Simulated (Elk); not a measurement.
A metal with nuclear charge 30.54 (Zn–Ga)

The nuclei carry fractional charges, and the cell as many electrons: an alchemical model of alloying.

Elk 11.2.3 (with local patches), all-electron APW+lo, PBE, scalar-relativistic bands, R·Kmax = 7.5, lmax = 8, energies extrapolated to zero smearing, Fermi–Dirac smearing of 0.082 eV, spheres of 2.48 bohr, meshes bcc 17×17×17, fcc 16×16×16, hcp 15×15×9; all structures at 16.20 Å³/atom, hcp at c/a = 1.62. For eight real non-magnetic metals such differences agreed with a second LAPW code within 2 meV/atom on the same meshes, but the meshes themselves leave up to 10 meV/atom. N(EF) comes from the interpolated density of states. The volume was set, not relaxed.

Task: Which structure is lowest at this volume?

Result: fcc, 32 meV/atom below hcp:

```tsv
structure	E − E(bcc, no spin) (meV/atom)	N(EF), interpolated DOS (states/eV/atom)
bcc	0.0	0.36
fcc	-62.6	0.39
hcp	-30.7	0.39
```

Cost: 3 timed runs behind this took 21 to 50 s of wall time each, on one thread of Arm Neoverse N1. Launch command: `OMP_NUM_THREADS=1 elk`. The hosts were shared with other jobs, which can slow a run.
